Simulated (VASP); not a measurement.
# Si8H in VASP: relaxation of the atoms with PBE

Aim: the relaxation of the atoms of Si8H with PBE.

Everything below comes from runs of VASP 6.6.1. Logs are shortened: lines on timing, memory, paths and dates and some standing lists are left out, and cuts for length are marked.

## (1) The slab as given

The cell holds a slab with vacuum, 9 atoms: a = 3.867 Å, b = 3.867 Å, c = 29.625 Å, α = 90.00°, β = 90.00°, γ = 120.00°.

The cell was built by a generator and needn't be a form met in nature.

## (2) Relaxation of the atoms, PBE

The input, INCAR:

```
  PREC = Accurate
  ENCUT = 520
  EDIFF = 1E-7
  ISMEAR = 0
  SIGMA = 0.05
  LREAL = F
  LASPH = T
  NELM = 120
  ALGO = Fast
  ISIF = 2
  LWAVE = F
  LCHARG = F
  LDIPOL = T
  IDIPOL = 3
  DIPOL = 0.5 0.5 0.500
  GGA = PE
  IBRION = 2
  NSW = 90
  EDIFFG = -0.02
  KPAR = 2
```

The input, KPOINTS:

```
Automatic mesh
0
Gamma
  10 10 1
```

The input, POSCAR:

```
Si8H
1.0
    3.8668983000      0.0000000000      0.0000000000
   -1.9334491000      3.3488322000      0.0000000000
    0.0000000000      0.0000000000     29.6252887400
Si H
8 1
Direct
    0.0000000000      0.0000000000      0.3521330500
    0.6666670000      0.3333330000      0.3787768800
    0.6666670000      0.3333330000      0.4587083500
    0.3333330000      0.6666670000      0.4853521700
    0.3333330000      0.6666670000      0.5652836400
    0.0000000000      0.0000000000      0.5919274600
    0.0000000000      0.0000000000      0.6718555400
    0.6666670000      0.3333330000      0.6984993600
    0.0000000000      0.0000000000      0.3015006400
```

Potentials or basis: VASP PAW PBE potentials, release 64 (Si, H).

Run with:

```sh
$ cat potpaw_PBE.64/Si/POTCAR potpaw_PBE.64/H/POTCAR > POTCAR
$ mpirun -np 2 vasp_std > vasp.out
```

OUTCAR:

```text
PREC = Accurate
   ENCUT = 520
   EDIFF = 1E-7
   ISMEAR = 0
   LREAL = F
   LASPH = T
   NELM = 120
   ISIF = 2
   GGA = PE
   IBRION = 2
   NSW = 90
   EDIFFG = -0.02

 ion  position               nearest neighbor table
   1  0.000  0.000  0.352-   9 1.50   2 2.37   2 2.37   2 2.37
   2  0.667  0.333  0.379-   1 2.37   1 2.37   1 2.37   3 2.37
   3  0.667  0.333  0.459-   4 2.37   4 2.37   4 2.37   2 2.37
   4  0.333  0.667  0.485-   3 2.37   3 2.37   3 2.37   5 2.37
   5  0.333  0.667  0.565-   6 2.37   6 2.37   6 2.37   4 2.37
   6  0.000  0.000  0.592-   7 2.37   5 2.37   5 2.37   5 2.37
   7  0.000  0.000  0.672-   6 2.37   8 2.37   8 2.37   8 2.37
   8  0.667  0.333  0.698-   7 2.37   7 2.37   7 2.37
   9  0.000  0.000  0.302-   1 1.50

  LATTYP: Found a hexagonal cell.
 ALAT       =     3.8668983000
 C/A-ratio  =     7.6612536565

  Lattice vectors:

 A1 = (   3.8668983000,   0.0000000000,   0.0000000000)
 A2 = (  -1.9334491000,   3.3488322000,   0.0000000000)
 A3 = (   0.0000000000,   0.0000000000,  29.6252887400)

Analysis of symmetry for initial positions (statically):
=====================================================================
 Subroutine PRICEL returns:
 Original cell was already a primitive cell.

 Routine SETGRP: Setting up the symmetry group for a
 hexagonal supercell.

 Subroutine GETGRP returns: Found  6 space group operations
 (whereof  6 operations were pure point group operations)
 out of a pool of 24 trial point group operations.

The static configuration has the point symmetry C_3v.

Analysis of symmetry for dynamics (positions and initial velocities):
=====================================================================
 Subroutine PRICEL returns:
 Original cell was already a primitive cell.

 Routine SETGRP: Setting up the symmetry group for a
 hexagonal supercell.

 Subroutine GETGRP returns: Found  6 space group operations
 (whereof  6 operations were pure point group operations)
 out of a pool of 24 trial point group operations.

The dynamic configuration has the point symmetry C_3v.

 Subroutine INISYM returns: Found  6 space group operations
 (whereof  6 operations are pure point group operations),
 and found     1 'primitive' translations

----------------------------------------------------------------------------------------

[... 127 lines left out ...]
 non-spin polarized calculation
 RMM-DIIS sequential band-by-band and
 Gauss-broadening in eV      SIGMA  =   0.05
  energy-cutoff  :      520.00
  volume of cell :      383.64
 maximum number of plane-waves:     10373
 NGX is ok and might be reduce to    30
   NGX = 15   NGY = 15   NGZ =111

 dipolmoment           0.000000      0.000000     -0.041924 electrons x Angstroem

--------------------------------------- Ionic step        1  -------------------------------------------

 number of electron      33.0000003 magnetization

 Free energy of the ion-electron system (eV)
  ---------------------------------------------------
  ext. energy  EPLUGINS =         0.00000000
  ---------------------------------------------------
  free energy    TOTEN  =       -45.35822960 eV

  energy without entropy =      -45.35100815  energy(sigma->0) =      -45.35461888

------------------------ aborting loop because EDIFF is reached ----------------------------------------

  FORCE on cell =-STRESS in cart. coord.  units (eV):
  Direction    XX          YY          ZZ          XY          YZ          ZX
  --------------------------------------------------------------------------------------
  -------------------------------------------------------------------------------------
  Total       -0.2944783     -0.2944783     -0.8034071     -0.0000000      0.0000000      0.0000000
  in kB       -1.2298302     -1.2298302     -3.3552704     -0.0000000      0.0000000      0.0000000
  external PRESSURE =      -1.9383103 kB  Pullay stress =       0.0000000 kB
[... 110 lines left out ...]
  FREE ENERGIE OF THE ION-ELECTRON SYSTEM (eV)
  ---------------------------------------------------
  free  energy   TOTEN  =       -45.4029022995 eV

  energy  without entropy=      -45.3966724709  energy(sigma->0) =      -45.39978739

 vacuum level on the upper side and lower side of the slab       (xc-potential included)        -0.001        -0.230

[... ionic steps 4 to 16 ...]

--------------------------------------- Ionic step       17  -------------------------------------------

 number of electron      33.0000004 magnetization

------------------------ aborting loop because EDIFF is reached ----------------------------------------
[... 81 lines left out ...]
--------------------------------------- Ionic step       19  -------------------------------------------

 number of electron      33.0000004 magnetization

 dipolmoment           0.000000      0.000000      0.016227 electrons x Angstroem

 Free energy of the ion-electron system (eV)
  ---------------------------------------------------
  ext. energy  EPLUGINS =         0.00000000
  ---------------------------------------------------
  free energy    TOTEN  =       -45.42148539 eV

  energy without entropy =      -45.41624780  energy(sigma->0) =      -45.41886660

 E-fermi :  -0.0446     XC(G=0):  -4.5301

 val. band max:       -0.1020942320   @ k =   0.3000   0.2000   0.0000
 cond. band min:      -0.0407408273   @ k =   0.3000  -0.0000   0.0000
 fundamental gap:      0.0613534047
 Fermi energy:        -0.0446030148

 k-point     1 :       0.0000    0.0000    0.0000
  band No.  band energies     occupation
      1     -11.9840      2.00000
      2     -11.5589      2.00000
      3     -10.8756      2.00000
      4     -10.1354      2.00000
      5      -6.7950      2.00000
      6      -5.5294      2.00000
[... 325 lines left out ...]
     20       2.4753      0.00000
     21       3.4430      0.00000

------------------------ aborting loop because EDIFF is reached ----------------------------------------

 vacuum level on the upper side and lower side of the slab       (xc-potential included)         0.095        -0.129

  FORCE on cell =-STRESS in cart. coord.  units (eV):
  Direction    XX          YY          ZZ          XY          YZ          ZX
  --------------------------------------------------------------------------------------
  -------------------------------------------------------------------------------------
  Total        0.6274751      0.6274751     -0.0226627      0.0000000      0.0000000     -0.0000000
  in kB        2.6205251      2.6205252     -0.0946462      0.0000000      0.0000000     -0.0000000
  external PRESSURE =       1.7154680 kB  Pullay stress =       0.0000000 kB
[... 24 lines left out ...]
  FREE ENERGIE OF THE ION-ELECTRON SYSTEM (eV)
  ---------------------------------------------------
  free  energy   TOTEN  =       -45.4214853927 eV

  energy  without entropy=      -45.4162478022  energy(sigma->0) =      -45.41886660

 reached required accuracy - stopping structural energy minimisation

 vacuum level on the upper side and lower side of the slab         4.534         4.305
```

It took 9.4 min on 2 MPI ranks of AMD EPYC 9R45 (Zen 5), shared host; peak memory 0.53 GiB.

Results:

- Free energy: -45.4215 eV
- Energy gained by relaxing: 7.0 meV/atom
- Ionic steps: 19
- Band gap on the k mesh: none (metal or under the smearing width)

Forces on the atoms (eV/Å):
```
Si   0.000  0.000 -0.001
Si   0.000  0.000  0.001
Si   0.000  0.000 -0.001
Si   0.000  0.000 -0.002
Si   0.000  0.000  0.002
Si   0.000  0.000 -0.001
Si   0.000  0.000 -0.002
Si   0.000  0.000  0.002
H    0.000  0.000  0.000
```

The path:
| step | energy change (eV) | largest force (eV/Å) | pressure (GPa) |
| --- | --- | --- | --- |
| 1 | 0.0000 | 0.7774 | -0.19 |
| 2 | -0.0408 | 0.4049 | -0.16 |
| 3 | -0.0447 | 0.2980 | -0.15 |
| 4 | -0.0542 | 0.1862 | -0.06 |
| 5 | -0.0542 | 0.2174 | -0.06 |
| 6 | -0.0587 | 0.0877 | -0.03 |
| 7 | -0.0589 | 0.0946 | -0.02 |
| 8 | -0.0601 | 0.0626 | 0.00 |
| 9 | -0.0605 | 0.0897 | 0.02 |
| 10 | -0.0615 | 0.0556 | 0.04 |
| 11 | -0.0619 | 0.0638 | 0.06 |
| 12 | -0.0624 | 0.0363 | 0.09 |
| 13 | -0.0625 | 0.0522 | 0.10 |
| 14 | -0.0629 | 0.0411 | 0.12 |
| 15 | -0.0630 | 0.0508 | 0.13 |
| 16 | -0.0632 | 0.0549 | 0.16 |
| 17 | -0.0632 | 0.0479 | 0.15 |
| 18 | -0.0632 | 0.0395 | 0.19 |
| 19 | -0.0633 | 0.0021 | 0.17 |

Final structure:
```
Si H
1.0
     3.86690    0.00000    0.00000
    -1.93345    3.34883    0.00000
     0.00000    0.00000   29.62529
Si H
8 1
Direct
  0.00000 0.00000 0.35353
  0.66667 0.33333 0.37921
  0.66667 0.33333 0.45904
  0.33333 0.66667 0.48566
  0.33333 0.66667 0.56580
  0.00000 0.00000 0.59194
  0.00000 0.00000 0.67250
  0.66667 0.33333 0.69360
  0.00000 0.00000 0.30276
```

Levels at points of the mesh, in eV from the Fermi level:
```tsv
k point	band 14	band 15	band 16	band 17	band 18	band 19
(0.00, 0.00, 0.00)	-0.77	-0.41	-0.41	0.39	1.29	1.58
(0.50, 0.00, 0.00)	-2.21	-2.10	-1.62	-0.21	0.63	1.01
```
